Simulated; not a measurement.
# SnS: a single-point run

Wanted: a converged single-point run for SnS, and a check of what comes out. The structure is shown as the input types it. The cell is built on a prototype (rocksalt) and needn't be the phase found in nature.

Computed with an electronic-structure code (density functional or hybrid calculation with the settings of its input, plane waves (as first typed), unless a step's input says otherwise).

2 further runs of the same task are left out: 2 that didn't finish.

### 1 The starting structure

The structure is cubic, space group Fm-3m (No. 225). The conventional cell has a = 5.807 Å, b = 5.807 Å, c = 5.807 Å, α = 90.00°, β = 90.00°, γ = 90.00°. Around Sn (site symmetry m-3m) lie 6 S at 2.90 Å. S (site symmetry m-3m) has 6 Sn at 2.90 Å as nearest neighbours.

As a file:

```
CELL_PARAMETERS angstrom
0.00000 2.90357 2.90357
2.90357 0.00000 2.90357
2.90357 2.90357 0.00000
ATOMIC_POSITIONS crystal
Sn 0.00000 0.00000 0.00000
S 0.50000 0.50000 0.50000
```

### 2 The calculation

input.yaml

```yaml
crystal:
  lattice:
    - [0.0, 2.9035652234, 2.9035652234]
    - [2.9035652234, 0.0, 2.9035652234]
    - [2.9035652234, 2.9035652234, 0.0]
  atoms:
    - { symbol: Sn, position: [0.0, 0.0, 0.0] }
    - { symbol: S, position: [0.5, 0.5, 0.5] }
kpoints:
  mp_grid: { grid: [6, 6, 6] }
hamiltonian:
  xc: pbesol
scf:
  occupations: { method: fixed }
  n_extra_bands: 4
  max_iter: 94
output:
  forces: true
  stress: true
  eigenvalues: true
basis:
  ecutwfc: 160
```

On the command line:

```
> dft run input.yaml --threads 4 --pin off --max-ram 3686MiB --backend cpu --events-out ev --progress --plain --runs-dir out
```

What happens when this is run?

The run converged and reported no error, with warnings (cutoff below recommended). Its log warns: «basis.ecutwfc = 160 eV is below the records' recommended 420 eV ...»

In the input, basis.ecutwfc is 160. With so few plane waves the basis is incomplete by a wide margin. The potentials' recommended cutoff is 420 eV.

To check: delete basis.ecutwfc (the default then holds).

Run times: of two timed runs behind this (inputs of 2 atoms), the shorter took 0.36 s of wall time and the longer 0.39 s, on 4 threads of Arm Neoverse V2. For example: PBEsol single point, 0.39 s. The hosts were shared, so the times are rough. The program was a development build.
